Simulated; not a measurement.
Method: DFT PBE, scalar-relativistic, plane waves, PAW. Cutoff 420 eV, Γ-centred meshes of about 0.25 Å⁻¹ or finer for metals and 0.3 Å⁻¹ for insulators (2π included), Gaussian smearing. No spin polarisation.

Temperature and zero-point effects are left out.

Two forms of TePbS4 were relaxed alike.

A.

```xyz
6
Lattice="7.7301 0.0000 0.0000 0.0000 4.2736 2.3881 0.0000 -4.2736 2.3881" Properties=species:S:1:pos:R:3 pbc="T T T"
Te    3.8650    0.0000    0.8266
Pb    0.0000    0.0000    1.9560
S     5.8041    2.4106    3.2109
S     1.9259   -2.4106    3.2109
S     5.8041   -2.4106    3.2109
S     1.9259    2.4106    3.2109
```

B.

```xyz
6
Lattice="-2.6433 4.2324 4.5558 2.6433 -4.2324 4.5558 2.6433 4.2324 -4.5558" Properties=species:S:1:pos:R:3 pbc="T T T"
Te    2.6433    0.0000    2.1622
Pb    0.0000    4.2324    3.4693
S     1.0404    1.8065    6.2880
S     1.6029    2.4259    1.7321
S    -1.0404    1.8065    6.2880
S     3.6838    2.4259    1.7321
```

**Question.** Which is lower in energy, and by how much?

**Answer.** A is lower, by 26 meV/atom. A has space group Amm2 (No. 38), 26.3 Å³/atom and no gap on its mesh; B has space group Imm2 (No. 44), 34.0 Å³/atom and a gap of 0.70 eV. Counting S atoms around Pb and Te (those within 1.25 times the shortest such distance or 1.15 times the sum of covalent radii; a plus sign parts nearer from farther groups; the shortest distance is added where it is long for a bond), A has Te 4, Pb 4+4 and B has Te 4, Pb 4 from 3.0 Å. B holds S–S pairs (shortest 2.08 Å); in A the shortest S–S distance is 2.45 Å, near bonding range too. The denser one is the lower, and pressure would at first widen the difference. Even the lower one lies +0.06 eV/atom against the reference forms of the elements (uncorrected), so neither is stable at this level. Both come from trial cells of a structure search.

For metals, differences of a few meV/atom aren't resolved. Spin–orbit coupling, which can matter for Pb and Te, is left out. Kohn–Sham gaps at this level usually fall short of measured ones. The missing spin–orbit coupling can work the other way here. A has imaginary phonons (to 477i cm⁻¹), so it is a saddle point at this level. Other cells relaxed within their symmetry can be saddle points.

Wall times, where recorded: PBE cell relaxation (2 runs, 6 atoms), 3.3 to 4 min each on one thread; PBE phonon run, 15 min on 3 threads. They ran on AMD EPYC 7R43 (Zen 3). Launch command of the longest: `dft run input.yaml --threads 3 --pin off --max-ram 7680MiB --backend cpu --events-out ev --progress --plain --runs-dir out`. This isn't a like-for-like benchmark. The hosts were shared with other jobs. The program was a development build.
